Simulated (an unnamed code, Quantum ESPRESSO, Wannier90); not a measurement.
# Ballistic channels from Wannier functions: straight chain of alternating Zn and O, spacing 1.75 Å, part 3 of 6

Wanted: localised orbitals and the quantum conductance of this wire: straight chain of alternating Zn and O, spacing 1.75 Å.

Quantum ESPRESSO 7.5 and Wannier90 3.1.0; plane-wave DFT, PBE, GBRV ultrasoft pseudopotentials; cross-check by the unnamed code with PAW datasets.

So far. Step 2 (Ground state): The run needed 12 iterations to bring the estimated error under 1e-07 Ry. Step 6 (Localisation, bands and conductance, with num_wann = 8): The frozen window can't hold more states than there are functions: narrow it or add projections.

### 7. Neighbour list from wannier90 -pp

Level of this step: maximally localised Wannier functions and ballistic conductance; plane-wave DFT, PBE, GBRV ultrasoft pseudopotentials (Wannier90).

The cure tried: more projections, so that every state of the frozen window has its function.

The .win file sets projections and windows: states in the frozen window are kept exactly, the outer window gives room to disentangle.

Input file wan.win:

```
num_wann = 13
num_bands = 46
num_iter = 200
num_print_cycles = 20
conv_tol = 1e-8
conv_window = 5
guiding_centres = true
dis_num_iter = 1500
dis_conv_tol = 1e-8
dis_win_min = -23.0230
dis_win_max = 17.9770
dis_froz_max = -0.5230
search_shells = 120
fermi_energy = -2.0230

transport = true
transport_mode = bulk
one_dim_axis = z
dist_cutoff = 17.39
dist_cutoff_mode = one_dim
tran_win_min = -4.0
tran_win_max = 2.0
tran_energy_step = 0.02

bands_plot = true
bands_num_points = 96
begin kpoint_path
G 0.0 0.0 0.0 Z 0.0 0.0 0.5
end kpoint_path

begin projections
Zn:s;p;d
O:s;p
end projections

begin unit_cell_cart
ang
  8.0000000000 0.0000000000 0.0000000000
  0.0000000000 8.0000000000 0.0000000000
  0.0000000000 0.0000000000 3.4978000000
end unit_cell_cart

begin atoms_frac
  Zn 0.0000000000 0.0000000000 0.0000000000
  O  0.0000000000 0.0000000000 0.5000000000
end atoms_frac

mp_grid = 1 1 10
begin kpoints
  0.0 0.0 0.0000000000
  0.0 0.0 0.1000000000
  0.0 0.0 0.2000000000
  0.0 0.0 0.3000000000
  0.0 0.0 0.4000000000
  0.0 0.0 0.5000000000
  0.0 0.0 0.6000000000
  0.0 0.0 0.7000000000
  0.0 0.0 0.8000000000
  0.0 0.0 0.9000000000
end kpoints
```

Launch:

```bash
$ OMP_NUM_THREADS=1 wannier90.x -pp wan > wan.pp.log
```

What it wrote:

```text
[banner, memory and clock lines left out]
+---------------------------------------------------+
             |                                                   |
             |                   WANNIER90                       |
             |                                                   |
             +---------------------------------------------------+
             |                                                   |
             |        Welcome to the Maximally-Localized         |
             |        Generalized Wannier Functions code         |
             |                             |
             |                                                   |
             |                                                   |
             |  Wannier90 Developer Group:                       |
             |    Giovanni Pizzi    (EPFL)                       |
             |    Valerio Vitale    (Cambridge)                  |
             |    David Vanderbilt  (Rutgers University)         |
             |    Nicola Marzari    (EPFL)                       |
             |    Ivo Souza         (Universidad del Pais Vasco) |
             |    Arash A. Mostofi  (Imperial College London)    |
             |    Jonathan R. Yates (University of Oxford)       |
             |                                                   |
             |  For the full list of Wannier90 3.x authors,      |
             |  please check the code documentation and the      |
             |  README on the GitHub page of the code            |
             |                                                   |
             |                                                   |
             |                                                   |
             |  [ref] "Wannier90 as a community code:            |
             |        new features and applications",            |
             |        165902 (2020).                             |
             |            |
             |                                                   |
             |  in any publications arising from the use of      |
             |                                                   |
             |  [ref] "Maximally Localized Generalised Wannier   |
             |         Functions for Composite Energy Bands"     |
             |         N. Marzari and D. Vanderbilt              |
             |         Phys. Rev. B 56 12847 (1997)              |
             |                                                   |
             |  [ref] "Maximally Localized Wannier Functions     |
             |         for Entangled Energy Bands"               |
             |         I. Souza, N. Marzari and D. Vanderbilt    |
             |         Phys. Rev. B 65 035109 (2001)             |
             |                                                   |
             |                                                   |
             | Copyright (c) 1996-2020                           |
             |        The Wannier90 Developer Group and          |
             |        individual contributors                    |
             |                                                   |
             |      Release: 3.1.0        5th March    2020      |
             |                                                   |
             | This program is free software; you can            |
             | redistribute it and/or modify it under the terms  |
             | of the GNU General Public License as published by |
             | the Free Software Foundation; either version 2 of |
             | the License, or (at your option) any later version|
             |                                                   |
             | This program is distributed in the hope that it   |
             | will be useful, but WITHOUT ANY WARRANTY; without |
             | even the implied warranty of MERCHANTABILITY or   |
             | FITNESS FOR A PARTICULAR PURPOSE. See the GNU     |
             | General Public License for more details.          |
             |                                                   |
             | You should have received a copy of the GNU General|
             | Public License along with this program; if not,   |
             | write to the Free Software Foundation, Inc.,      |
             | 675 Mass Ave, Cambridge, MA 02139, USA.           |
             |                                                   |
             +---------------------------------------------------+
             +---------------------------------------------------+

 ******************************************************************************
 * -> Using CODATA 2006 constant values                                       *
 *    (                      *
 * -> Using Bohr value from CODATA                                            *
 ******************************************************************************

 Running in serial (with parallel executable)

                                    ------
                                    SYSTEM
                                    ------

                              Lattice Vectors (Ang)
                    a_1     8.000000   0.000000   0.000000
                    a_2     0.000000   8.000000   0.000000
                    a_3     0.000000   0.000000   3.497800

                   Unit Cell Volume:     223.85920  (Ang^3)

                        Reciprocal-Space Vectors (Ang^-1)
                    b_1     0.785398   0.000000   0.000000
                    b_2     0.000000   0.785398   0.000000
                    b_3     0.000000   0.000000   1.796325

 *----------------------------------------------------------------------------*
 |   Site       Fractional Coordinate          Cartesian Coordinate (Ang)     |
 +----------------------------------------------------------------------------+
 | Zn   1   0.00000   0.00000   0.00000   |    0.00000   0.00000   0.00000    |
 | O    1   0.00000   0.00000   0.50000   |    0.00000   0.00000   1.74890    |
 *----------------------------------------------------------------------------*
                                ------------
                                K-POINT GRID
                                ------------

             Grid size =  1 x  1 x 10      Total points =   10

 *---------------------------------- MAIN ------------------------------------*
 |  Number of Wannier Functions               :                13             |
 |  Number of Objective Wannier Functions     :                13             |
 |  Number of input Bloch states              :                46             |
[...]
|  Write on-site energies <0n|H|0n> to file  :                 F             |
 |  Use guiding centre to control phases      :                 T             |
 |  Use phases for initial projections        :                 F             |
 |  Iterations before starting guiding centres:                 0             |
 |  Iterations between using guiding centres  :                 1             |
 *----------------------------------------------------------------------------*
 *------------------------------- DISENTANGLE --------------------------------*
 |  Using band disentanglement                :                 T             |
 |  Total number of iterations                :              1500             |
 |  Mixing ratio                              :             0.500             |
 |  Convergence tolerence                     :         1.000E-08             |
 |  Convergence window                        :                 3             |
 *----------------------------------------------------------------------------*
 *-------------------------------- PLOTTING ----------------------------------*
 |  Plotting interpolated bandstructure       :                 T             |
 |   Number of K-path sections                :                 1             |
 |   Divisions along first K-path section     :                96             |
 |   Output format                            :           gnuplot             |
 |   Output mode                              :               s-k             |
 *----------------------------------------------------------------------------*
 |   K-space path sections:                                                   |
 |    From: G       0.000  0.000  0.000     To: Z       0.000  0.000  0.500   |
 *----------------------------------------------------------------------------*
 *------------------------------- TRANSPORT ----------------------------------*
 |  Transport mode                            :              bulk             |
 |   Hamiltonian from external files          :                 F             |
 |   System extended in                       :                 z             |
 |   Centre of the unit cell to which WF are translated (fract. coords):      |
 |                                       0.000000,    0.000000,    0.000000   |
 |  Fermi energy (eV)                         :            -2.023             |
 *----------------------------------------------------------------------------*

 *---------------------------------- K-MESH ----------------------------------*
 +----------------------------------------------------------------------------+
 |                    Distance to Nearest-Neighbour Shells                    |
 |                    ------------------------------------                    |
 |          Shell             Distance (Ang^-1)          Multiplicity         |
 |          -----             -----------------          ------------         |
 |             1                   0.179632                      2            |
 |             2                   0.359265                      2            |
 |             3                   0.538897                      2            |
 |             4                   0.718530                      2            |
 |             5                   0.785398                      4            |
 |             6                   0.805679                      8            |
 |             7                   0.863668                      8            |
 |             8                   0.898162                      2            |
 |             9                   0.952502                      8            |
 |            10                   1.064488                      8            |
 |            11                   1.077795                      2            |
 |            12                   1.110721                      4            |
 |            13                   1.125153                      8            |
 |            14                   1.167378                      8            |
 |            15                   1.193125                      8            |
 |            16                   1.234549                      8            |
[...]
|           113                   2.963477                     16            |
 |           114                   2.965113                      8            |
 |           115                   2.970816                     16            |
 |           116                   2.973081                      8            |
 |           117                   2.979499                      8            |
 |           118                   3.029966                     16            |
 |           119                   3.053752                      2            |
 |           120                   3.065173                     16            |
 +----------------------------------------------------------------------------+
 | The b-vectors are chosen automatically                                     |
 | The following shells are used:   1,  5                                     |
 +----------------------------------------------------------------------------+
 |                        Shell   # Nearest-Neighbours                        |
 |                        -----   --------------------                        |
 |                          1               2                                 |
 |                          5               4                                 |
 +----------------------------------------------------------------------------+
 | Completeness relation is fully satisfied [Eq. (B1), PRB 56, 12847 (1997)]  |
 +----------------------------------------------------------------------------+
 |                  b_k Vectors (Ang^-1) and Weights (Ang^2)                  |
 |                  ----------------------------------------                  |
 |            No.         b_k(x)      b_k(y)      b_k(z)        w_b           |
 |            ---        --------------------------------     --------        |
 |             1         0.000000    0.000000    0.179632    15.495308        |
 |             2         0.000000    0.000000   -0.179632    15.495308        |
 |             3         0.785398    0.000000    0.000000     0.810569        |
 |             4         0.000000    0.785398    0.000000     0.810569        |
 |             5         0.000000   -0.785398    0.000000     0.810569        |
 |             6        -0.785398    0.000000    0.000000     0.810569        |
 +----------------------------------------------------------------------------+
 |                           b_k Directions (Ang^-1)                          |
 |                           -----------------------                          |
 |            No.           x           y           z                         |
 |            ---        --------------------------------                     |
 |             1         0.000000    0.000000    0.179632                     |
 |             2         0.785398    0.000000    0.000000                     |
 |             3         0.000000    0.785398    0.000000                     |
 +----------------------------------------------------------------------------+

 *============================================================================*

 Starting a new Wannier90 calculation ...

 Exiting... wan.nnkp written.
```

### 8. Overlaps and projections

pw2wannier90.x computes the overlaps between neighbouring k-points and the projections.

Input file wan.p2w.in:

```
&inputpp
  prefix = 'nscf'
  outdir = './out'
  seedname = 'wan'
  write_mmn = .true.
  write_amn = .true.
  write_unk = .false.
/
```

Launch:

```bash
$ OMP_NUM_THREADS=1 mpirun -n 4 pw2wannier90.x -in wan.p2w.in > wan.p2w.out
```

What it wrote:

```text
[banner, memory and clock lines left out]
Program PW2WANNIER v.7.5 starts
[citation notice left out]

[...]
Reading nscf_save data

     ./out/nscf.save/

[...]
negative rho (up, down):  6.741E-04 0.000E+00
     Reading collected, re-writing distributed wavefunctions

      Spin CASE ( default = unpolarized )

  Wannier mode is: standalone

  -----------------
  *** Reading nnkp
  -----------------

  Checking info from wannier.nnkp file

  - Real lattice is ok
  - Reciprocal lattice is ok
  - K-points are ok
  - Number of wannier functions is ok ( 13)
  - All guiding functions are given

  Projections:
    0.000000    0.000000    0.000000  0  1  1    1.000000
    0.000000    0.000000    0.000000  1  1  1    1.000000
    0.000000    0.000000    0.000000  1  2  1    1.000000
    0.000000    0.000000    0.000000  1  3  1    1.000000
    0.000000    0.000000    0.000000  2  1  1    1.000000
    0.000000    0.000000    0.000000  2  2  1    1.000000
    0.000000    0.000000    0.000000  2  3  1    1.000000
    0.000000    0.000000    0.000000  2  4  1    1.000000
    0.000000    0.000000    0.000000  2  5  1    1.000000
    0.000000    0.000000    0.218613  0  1  1    1.000000
    0.000000    0.000000    0.218613  1  1  1    1.000000
    0.000000    0.000000    0.218613  1  2  1    1.000000
    0.000000    0.000000    0.218613  1  3  1    1.000000

  Reading data about k-point neighbours

  All neighbours are found

  Opening pp-files

  *** Compute  A projections

  Number of local k points =       10
       1       2       3       4       5       6       7       8       9      10
  AMN calculated

  ---------------
  *** Compute  M
  ---------------

  Number of local k points =       10
       1       2       3       4       5       6       7       8       9      10
  MMN calculated

  *** Orbital terms are not computed

  *** SHC terms are not computed

  ----------------
  *** Write bands
  ----------------

  *** Plot info is not printed

  *** Parity info is not printed

  ------------
  *** Stop pp
  ------------

     Internal routines:
```

(Continued in part 4 of 6.)

[Logs are printed without paths, hosts, clocks, repeated set-up lines and the standing remarks that a program may print on its own settings, such as how far it seeks lower states.]

[Hosts, paths, dates, database ids (printed as entryN), source tags and the programs' standing remarks are cut or masked in the printed files.]

[Maps of the electrostatic potential energy from the unnamed code leave out the sawtooth potential of an applied field or a dipole correction, so their vacuum need not be flat; planar profiles and work functions include it.]
